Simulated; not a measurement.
# SmBi in the zincblende structure

Level of theory: DFT, PBE, scalar-relativistic, collinear spin; plane waves to 420 eV with PAW datasets, Γ-centred 8×8×4 mesh, 0.05 eV Gaussian smearing; PAW files: the program's generated set soft_2.

```cif
data_structure
_symmetry_space_group_name_H-M 'P 1'
_symmetry_Int_Tables_number 1
_cell_length_a 5.2026
_cell_length_b 9.0111
_cell_length_c 10.4052
_cell_angle_alpha 30.000
_cell_angle_beta 60.000
_cell_angle_gamma 54.736
_cell_volume 199.15
loop_
_atom_site_label
_atom_site_type_symbol
_atom_site_fract_x
_atom_site_fract_y
_atom_site_fract_z
_atom_site_occupancy
Sm1 Sm 0.00000 0.00000 0.00000 1
Bi1 Bi 0.25000 0.25000 0.00000 1
Sm2 Sm 0.00000 0.00000 0.50000 1
Bi2 Bi 0.25000 0.25000 0.50000 1
```

This is a trial structure; measured cells of the compound in the Crystallography Open Database are in space group Fm-3m (rock salt).

Magnetic state: antiferromagnetic, site spin moments Sm 5.65, -5.65 μB.

Problem. Which orbitals carry the states at the Fermi level, and how many states are there?

Solution. Within 0.1 eV of it: Sm 4f 77 %, Bi 6p 16 % (shares among the projected shells; no valence p shell of Sm is among them). The density of states at the Fermi level is about 18 states/eV per cell, averaged over 0.3 eV.

Density of states (tetrahedra, averaged over 0.4 eV; states/eV per cell of 4 atoms; energy in eV from the Fermi level; projections on Löwdin-orthogonalised atomic orbitals, summed over sites):

```tsv
E	total	Sm 4f up	Sm 4f down	Bi 6p	Sm 5d up	Sm 5d down
-2.05	0.0	0.0	0.0	0.0	0.0	0.0
-1.65	3.8	0.1	0.1	2.2	0.3	0.3
-1.25	5.9	0.1	0.1	3.6	0.5	0.5
-0.85	5.7	0.7	0.7	2.9	0.6	0.6
-0.45	28.5	9.3	9.3	6.8	1.4	1.4
-0.05	19.3	6.9	6.9	3.9	0.7	0.7
0.35	1.7	0.4	0.4	0.8	0.1	0.1
0.75	0.0	0.0	0.0	0.0	0.0	0.0
1.15	0.0	0.0	0.0	0.0	0.0	0.0
1.55	0.4	0.0	0.0	0.0	0.2	0.2
1.95	3.6	0.0	0.0	0.1	1.5	1.5
2.35	3.7	0.1	0.1	0.2	1.5	1.5
2.75	7.0	0.2	0.2	0.3	2.7	2.7
3.15	17.6	5.0	5.0	0.5	3.0	3.0
3.55	23.9	8.6	8.6	0.4	2.5	2.5
3.95	10.5	3.0	3.0	0.3	1.5	1.5
4.35	8.3	0.3	0.3	1.0	2.4	2.4
4.75	6.8	0.1	0.1	1.2	1.8	1.8
5.15	4.4	0.0	0.0	0.9	1.0	1.0
5.55	4.2	0.0	0.0	0.9	0.8	0.8
5.95	2.8	0.0	0.0	0.6	0.5	0.5
```

Without a U the open 4f shell is pinned at the Fermi level, an artefact: in the real crystal it splits into occupied and empty levels away from it, and its large orbital moment is missing here. Spin–orbit coupling, which matters for such heavy elements, is left out. The run wasn't fully tested for a lower electronic state. Site moments are of spin, integrated over atomic spheres.

The state of the open shells isn't shown to be the lowest, and forces and pressures are less sure for it.

Time and hardware: the PBE single point behind this (4 atoms in its input) took 4.6 min of wall time on 2 threads of Arm Neoverse V1, with a peak memory of 1.6 GiB. Command: `dft run input.yaml --threads 2 --pin off --max-ram 2662MiB --backend cpu --events-out ev --progress --plain --runs-dir out`. The host was shared with other jobs. The program was a development build.
